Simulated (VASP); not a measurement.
**LaAs in VASP: how settings move the PBE single point**

Aim: see what changed inputs do to the PBE single point of LaAs built on the zincblende prototype, under -0.5 % shear in the xy plane. This is a trial cell built on a prototype, not taken from a measured structure, and it needn't be the compound's ground state.

Program: VASP 6.6.1. PAW datasets, plane waves. The structure was generated, not taken from experiment, and needn't be the ground state; spin polarisation is off (in the reference).

### 1 The structure to begin with

The cell comes from an earlier relaxation with r2SCAN in another program, then strained, with the atoms relaxed again. Some of the altered inputs switch spin polarisation on.

The symmetry is Imm2 (No. 44, orthorhombic); a = 4.796 Å, b = 4.821 Å, c = 6.800 Å in the conventional setting, 39.31 Å³ an atom. La has 4 As at 2.94–2.95 Å; As has 4 La at 2.94–2.95 Å.

Coordinates:

```
CELL_PARAMETERS angstrom
-0.00850 3.40013 3.40013
3.40013 -0.00850 3.40013
3.39163 3.39163 0.00000
ATOMIC_POSITIONS crystal
La 0.99948 0.99948 0.00052
As 0.25052 0.25052 0.24948
```

### 2 Reference

The input, INCAR:

```
ENCUT = 520.000000
SIGMA = 0.020000
EDIFF = 1.00e-07
GGA = PE
PREC = Accurate
IBRION = -1
ISIF = 2
ISMEAR = -1
NBANDS = 15
NELM = 120
NSW = 0
LASPH = .TRUE.
LCHARG = .FALSE.
LWAVE = .FALSE.
LREAL = .FALSE.
```

The input, KPOINTS:

```
KPOINTS created by Atomic Simulation Environment
0
Gamma
6 6 6
0 0 0
```

The input, POSCAR:

```
La As
 1.0000000000000000
    -0.0085003289000000    3.4001315603000002    3.4001315603000002
     3.4001315603000002   -0.0085003289000000    3.4001315603000002
     3.3916312313999999    3.3916312313999999    0.0000000000000000
 La  As
   1   1
Cartesian
 -0.0000000000000000 -0.0000000000000000 -0.0035632183263388
  1.6958156157000004  1.6958156157000004  1.7036289984763393
```

A file KPOINTS_OPT adds named points for the levels; it doesn't enter the self-consistent loop.

Potentials: the recommended PBE PAW datasets, 16 valence electrons.

Run with:

```
mpirun -np 1 vasp_std
```

### 3 Variant 1

Changes to INCAR since step 2:

```diff
@@ -15 +15,2 @@
 LREAL = .FALSE.
+IVDW = 12
```

KPOINTS is that of step 2.

POSCAR is that of step 2.

### 4 Variant 2

The input, INCAR:

```
ENCUT = 520.000000
SIGMA = 0.020000
IBRION = -1
ISIF = 2
ISMEAR = -1
NBANDS = 15
NELM = 120
NSW = 0
LASPH = .TRUE.
LCHARG = .FALSE.
LWAVE = .FALSE.
LREAL = .FALSE.
METAGGA = RSCAN
PREC = Normal
EDIFF = 1e-08
```

KPOINTS is that of step 2.

POSCAR is that of step 2.

### 5 Variant 3

The input, INCAR:

```
SIGMA = 0.020000
GGA = PE
PREC = Accurate
IBRION = -1
ISIF = 2
ISMEAR = -1
NBANDS = 15
NSW = 0
LASPH = .TRUE.
LCHARG = .FALSE.
LWAVE = .FALSE.
LREAL = .FALSE.
ISPIN = 2
MAGMOM = 3 3
EDIFF = 0.0001
ENCUT = 400
NELM = 88
```

KPOINTS is that of step 2.

POSCAR is that of step 2.

### 6 Variant 4

The input, INCAR:

```
ENCUT = 520.000000
SIGMA = 0.020000
EDIFF = 1.00e-07
PREC = Accurate
IBRION = -1
ISIF = 2
ISMEAR = -1
NBANDS = 15
NSW = 0
LASPH = .TRUE.
LCHARG = .FALSE.
LWAVE = .FALSE.
LREAL = .FALSE.
NELM = 80
GGA = ZZ
```

KPOINTS is that of step 2.

POSCAR is that of step 2.

What does the calculation give? Wanted: for each run, changed; ending; energy change; pressure; electronic steps; usable.

**Answer**, as computed:

| run | changed | ending | energy change (meV/atom) | pressure (GPa) | gap on the mesh (eV; negative: overlap) | electronic steps | time | usable |
| --- | --- | --- | --- | --- | --- | --- | --- | --- |
| ref. | – | converged | 0 | 0.1 | 1.46 | 15 | 69 s | yes |
| 1 | IVDW = 12 | converged | – | -1.2 | 1.46 | 15 | 50 s | yes |
| 2 | METAGGA = RSCAN, PREC = Normal, EDIFF = 1e-08 | converged | – | -0.1 | 1.68 | 27 | 2.7 min | yes |
| 3 | ISPIN = 2, MAGMOM = 3 3, EDIFF = 0.0001, ENCUT = 400, NELM = 88 | converged | 0.6 | 0.2 | – | 12 | 66 s | yes |
| 4 | GGA = ZZ | refused | – | – | – | – | 0.9 s | no |

Of 4 altered inputs, 1 gave no result, 3 gave usable results. «ISPIN = 2, MAGMOM = 3 3, EDIFF = 0.0001, ENCUT = 400, NELM = 88» moves the energy by 0.6 meV/atom.

Spin-orbit coupling is left out, though the cell holds La; it can move the gap.

Run times: 4 of the runs behind this (VASP; inputs of 2 atoms) took 50 s to 2.7 min of wall time each, on one MPI rank of Intel Xeon Platinum 8488C. Among them: PBE single point, 69 s. The hosts were shared with other jobs, which can slow a run.
